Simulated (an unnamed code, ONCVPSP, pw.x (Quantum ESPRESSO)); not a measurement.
# Equation-of-state test of one ONCV potential (phosphorus)

```
Element                 : P (Z = 15)
Generator               : ONCVPSP 4.0.1.1 (patched build)
Type                    : optimised norm-conserving Vanderbilt (ONCV)
Functional              : PBEsol
Relativity              : scalar-relativistic
Frozen core             : [Ne]
Valence charge          : 5
Reference configuration : 3s2 3p3
Partial waves           : 3s: rc 1.30 bohr, ncon 4, nbas 7, qcut 4.3 1/bohr, local; 3p: rc 1.40 bohr, ncon 4, nbas 8, qcut 6.6 1/bohr, 1 projector; d scattering state at 0.29 Ha: rc 1.30 bohr, ncon 4, nbas 7, qcut 8.7 1/bohr, 1 projector
Local potential         : the s channel
Core correction         : Teter function, fcfact 5.75, rcfact 1.8
```

Crystal test: bcc P in pw.x 7.5, no spin, 15³ k-points, Fermi–Dirac smearing 0.01 Ry, cutoffs 150/600 Ry. The reference is all-electron LAPW (unnamed code) with the same functional, mesh and smearing; V0 and B0 come from Birch–Murnaghan fits to the pressures at five volumes. Errors are pseudo minus all-electron; Δ is the rms difference of the E(V) curves that follow from these fits, minima aligned, over ±6 % about the mean V0. Mesh and smearing are coarse, so the numbers serve the comparison and aren't converged zero-temperature values; the lattice is a test structure that the element need not adopt.

All-electron: a0 = 3.012 Å (V0 = 13.66 Å³/atom), B0 = 108.0 GPa.

How far does the potential miss the all-electron equation of state?

mean pressure error (GPa): -2.27; a0 (Å): 2.990; a0 error (%): -0.74; B0 error (%): +1.3; Δ (meV/atom): 7.1. This is a poor potential for the solid.

| V (Å³/atom) | P all-electron (GPa) | P pseudo (GPa) |
| --- | --- | --- |
| 13.108 | 4.85 | 2.18 |
| 13.453 | 1.72 | -0.73 |
| 13.798 | -1.04 | -3.30 |
| 14.143 | -3.49 | -5.56 |
| 14.488 | -5.66 | -7.57 |

At the middle volume, how do free energy and pressure move when the wave cutoff is lowered (ecutrho kept at four times it)?

| cutoff (Ry) | shift of F (meV/atom) | shift of P (GPa) |
| --- | --- | --- |
| 68 | +22.0 | -0.31 |
| 90 | +14.6 | +0.07 |
| 120 | +7.9 | -0.31 |

The run at the middle volume (120 k-points, 5 iterations) took about 47 s on one core of a shared host (Neoverse-N1, 64 threads, 124 GiB, load 57).
